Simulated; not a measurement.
Rigid-band transport of added carriers in NaGdS₂, calculated with an electronic-structure code

Space group R-3m (No. 166), 4 atoms in the cell of the first input below: a = 7.019 Å, b = 7.019 Å, c = 7.019 Å, α = 33.27°, β = 33.27°, γ = 33.27°.

The volume is a measured one, the structure type a prototype's, with its volume kept and shape and atoms relaxed (pressure 0.9 GPa with this functional, without spin–orbit coupling). Functional: PBE+U (Gd 7 eV).

Spin–orbit coupling is left out. Kohn–Sham gap between the band edges found on a fine mesh: 1.94 eV. The bands are those of the ferromagnetic state at 0 K, though insulators whose moments sit on 4f shells alone mostly order under 100 K, far below the temperatures of the table. The two spin channels have gaps of 1.94 and 2.58 eV, so dilute carriers at an edge can fill one spin alone; the splitting of the conduction band averages out in a paramagnet.

Levels at points 0.012 Å⁻¹ about the band edges give the masses:

```yaml
crystal:
  lattice:
    - [2.0090601746, 1.1599314326, 6.6243213634]
    - [-2.0090601746, 1.1599314326, 6.6243213634]
    - [0.0, -2.3198628652, 6.6243213634]
  atoms:
    - { symbol: Na, position: [0.5, 0.5, 0.5] }
    - { symbol: Gd, position: [0.0, 0.0, 0.0], spin: 7.69 }
    - { symbol: S, position: [0.2562701255, 0.2562701255, 0.2562701255] }
    - { symbol: S, position: [0.7437298745, 0.7437298745, 0.7437298745] }
basis:
  ecutwfc: 420
  ecutrho_ratio: 4
kpoints:
  mp_grid: { grid: [8, 8, 8] }
hamiltonian:
  xc: pbe
  hubbard: { sites: [{ species: Gd, l: f, u_eff: 7.0 }] }
scf:
  occupations: { method: gaussian, width: 0.05 }
  lower_state_search: "off"
output:
  forces: true
  stress: true
  eigenvalues: true
  populations: true
  hubbard: { sites: [{ species: Gd, l: f }] }
  eigenstates:
    kpoints:
      - [0.0, 0.0, 0.0]
      - [0.003837022, -0.003837022, 0.0]
      - [-0.003837022, 0.003837022, 0.0]
      - [0.002215306, 0.002215306, -0.004430612]
      - [-0.002215306, -0.002215306, 0.004430612]
      - [0.012651522, 0.012651522, 0.012651522]
      - [-0.012651522, -0.012651522, -0.012651522]
      - [0.004279642, -0.001146727, -0.003132916]
      - [-0.004279642, 0.001146727, 0.003132916]
      - [0.011659161, 0.006232792, 0.008945977]
      - [-0.011659161, -0.006232792, -0.008945977]
      - [0.010512435, 0.010512435, 0.005813061]
      - [-0.010512435, -0.010512435, -0.005813061]
      - [0.010798673, 0.006368061, 0.004746345]
      - [-0.010798673, -0.006368061, -0.004746345]
      - [0.0, -0.5, -0.5]
      - [0.003837022, -0.503837022, -0.5]
      - [-0.003837022, -0.496162978, -0.5]
      - [0.002215306, -0.497784694, -0.504430612]
      - [-0.002215306, -0.502215306, -0.495569388]
      - [0.012651522, -0.487348478, -0.487348478]
      - [-0.012651522, -0.512651522, -0.512651522]
      - [0.004279642, -0.501146727, -0.503132916]
      - [-0.004279642, -0.498853273, -0.496867084]
      - [0.011659161, -0.493767208, -0.491054023]
      - [-0.011659161, -0.506232792, -0.508945977]
      - [0.010512435, -0.489487565, -0.494186939]
      - [-0.010512435, -0.510512435, -0.505813061]
      - [0.010798673, -0.493631939, -0.495253655]
      - [-0.010798673, -0.506368061, -0.504746345]
    de_dk: true
    e_range: [-1.569528047898, 1.570049972107]
magnetization:
  spin_polarized: true
checkpoint:
  read: start.run
  write: ck
  compress: false
  write_wavefunctions: false
  write_every: 100000
```

```bash
dft run input.yaml --threads 4 --pin off --max-ram 9216MiB --backend cpu --events-out ev --progress --plain --runs-dir out
```

start.run is the saved state of an earlier run of the same cell.

Time: 3.4 s on 4 threads of Intel(R) Xeon(R) 6975P-C (Granite Rapids), on a shared host, peak memory 0.75 GiB.

Edges at k = (0.000, 0.000, 0.000) and (0.000, -0.500, -0.500); masses in electron masses along fixed Cartesian directions (which need not be the axes of a valley), negative for hole-like bands, for at most the three nearest levels of the same spin at these k-points, within 0.3 eV:

```tsv
edge	band	from the edge (meV)	degeneracy	x	y	z	111
valence	1	0	2	-0.838	-0.838	-2.982	-1.037
valence	2	0	2	-0.230	-0.230	-2.982	-0.339
conduction	1	0	1	0.601	0.365	0.681	1.492
```

These curvatures agree with the slopes at the same points. They hold at the edge alone, and further out the bands need not be parabolic. Degenerate bands can be warped: each is named by its order in energy along a direction and has no mass tensor of its own.

Masses are left out for further valence bands: a band curves the other way along some direction. Levels left out at the same k lie 78 meV under the valence edge.

The states of the whole zone with their velocity products:

```yaml
crystal:
  lattice:
    - [2.0090601746, 1.1599314326, 6.6243213634]
    - [-2.0090601746, 1.1599314326, 6.6243213634]
    - [0.0, -2.3198628652, 6.6243213634]
  atoms:
    - { symbol: Na, position: [0.5, 0.5, 0.5] }
    - { symbol: Gd, position: [0.0, 0.0, 0.0], spin: 7.69 }
    - { symbol: S, position: [0.2562701255, 0.2562701255, 0.2562701255] }
    - { symbol: S, position: [0.7437298745, 0.7437298745, 0.7437298745] }
basis:
  ecutwfc: 420
  ecutrho_ratio: 4
kpoints:
  mp_grid: { grid: [8, 8, 8] }
hamiltonian:
  xc: pbe
  hubbard: { sites: [{ species: Gd, l: f, u_eff: 7.0 }] }
scf:
  occupations: { method: gaussian, width: 0.05 }
  lower_state_search: "off"
output:
  forces: true
  stress: true
  eigenvalues: true
  populations: true
  hubbard: { sites: [{ species: Gd, l: f }] }
  states_by_energy: { minimum_broadening: 0.05 }
magnetization:
  spin_polarized: true
checkpoint:
  read: start.run
  write: ck
  compress: false
  write_wavefunctions: false
  write_every: 100000
```

```bash
dft run input.yaml --threads 4 --pin off --max-ram 9216MiB --backend cpu --events-out ev --progress --plain --runs-dir out
```

start.run is the saved state of an earlier run of the same cell.

Time: 8 min on 4 threads of Intel(R) Xeon(R) 6975P-C (Granite Rapids) (shared host), peak memory 2.1 GiB.

From that table, at a constant relaxation time τ with Fermi–Dirac weights and rigid bands:

| T (K) | doping (cm⁻³) | μ − E_F (eV) | σ_xx/τ (10²⁰/Ω m s) | S_xx (μV/K) | Lorenz (10⁻⁸ V²/K²) | ħω_p,xx (eV) |
| --- | --- | --- | --- | --- | --- | --- |
| 600 | n 1e19 | 0.880 | 0.00568 | -372 | 1.90 | 0.167 |
| 600 | p 1e19 | -0.827 | 0.00259 | 478 | 2.15 | 0.113 |
| 600 | n 1e20 | 1.024 | 0.0557 | -186 | 2.01 | 0.522 |
| 600 | p 1e20 | -0.953 | 0.0253 | 287 | 2.15 | 0.352 |
| 600 | n 1e21 | 1.322 | 0.49 | -67 | 2.43 | 1.549 |
| 600 | p 1e21 | -1.133 | 0.239 | 130 | 2.26 | 1.081 |
| 900 | n 1e19 | 0.782 | 0.00546 | -431 | 1.99 | 0.163 |
| 900 | p 1e19 | -0.693 | 0.00241 | 549 | 2.10 | 0.109 |
| 900 | n 1e20 | 0.980 | 0.0537 | -240 | 2.06 | 0.513 |
| 900 | p 1e20 | -0.877 | 0.0239 | 354 | 2.11 | 0.342 |
| 900 | n 1e21 | 1.304 | 0.483 | -100 | 2.36 | 1.537 |
| 900 | p 1e21 | -1.098 | 0.227 | 180 | 2.13 | 1.054 |

Task: Which of the dopings listed at 600 K has the largest power factor S²σ/τ along x?

Result: n 1e19: 0.79, p 1e19: 0.59, n 1e20: 1.9, p 1e20: 2.1, n 1e21: 2.2, p 1e21: 4 (10¹¹ W/m K² s), so p 1e21 cm⁻³, if τ is the same for all. Along z the largest is 1.8, for p 1e21 cm⁻³, as the crystal conducts unlike along its axes. The comparison of n with p holds for the ordered state alone: spin-split edges offer fewer states, which lowers S at a given doping.

Caveats: melting, decomposition and changes of phase at these temperatures weren't checked; no scattering is computed, and the gap isn't corrected; no spin-orbit coupling, which matters for these elements; not tested for a lower state; state of the open shells carried from another run.
